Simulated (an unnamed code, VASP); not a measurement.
## MoSe2: VASP beside the unnamed code

```
CELL_PARAMETERS angstrom
0.00000 3.15174 3.15174
3.15174 0.00000 3.15174
3.15174 3.15174 0.00000
ATOMIC_POSITIONS crystal
Mo 0.00000 0.00000 0.00000
Se 0.25000 0.25000 0.25000
Se 0.75000 0.75000 0.75000
```

Measurements of this composition are mostly on another form, of space group No. 194.

Alike in both runs: task single point; functional HSE(alpha, omega); k mesh 4 × 4 × 4; occupations fermi-dirac, width 0.05 eV; no spin polarisation.

|  | VASP | unnamed code |
| --- | --- | --- |
| version | VASP 6.6.1 | unnamed code |
| potentials or method | VASP PAW PBE potentials, release 64 (Mo_sv, Se) | unnamed-code PAW |
| plane-wave cutoff (eV) | 520 | 420 |
| valence electrons in the cell | 26 | 46 |

The unnamed code gave:

* gap on the k mesh at the Fermi level (eV): none
* pressure (GPa): -8.6

Task: Estimate VASP's values.

Result: gap on the k mesh at the Fermi level (eV): none; pressure (GPa): -8.7.

A gap of «none» marks a metal or a gap that the smearing closes. The functional is the same, so the differences come from potentials, cutoffs and numerics. The two sets of potentials don't hold the same shells in valence.

Caveats: the k mesh is coarse (spacing up to 0.43 Å⁻¹), so the values aren't converged, least of all with exact exchange; the PAW data sets were made with another functional, which shifts forces and pressure a little (VASP); the PAW data sets come from PBE, with cores solved anew for the run's functional, which leaves a small shift of forces and pressure (unnamed code); the thresholds are loose for stress (unnamed code).

How long it took:

- unnamed code: 29 s of wall time on 1 thread of an Intel Xeon at 2.3 GHz, started by `dft run input.yaml --threads 1 --pin off --max-ram 3584MiB --backend cpu --events-out ev --progress --plain --runs-dir out`.

Each time is that of a single run on a shared host, so it is rough. A run may also have computed things that aren't shown. The unnamed code was a development build. These times show the scale of the cost.
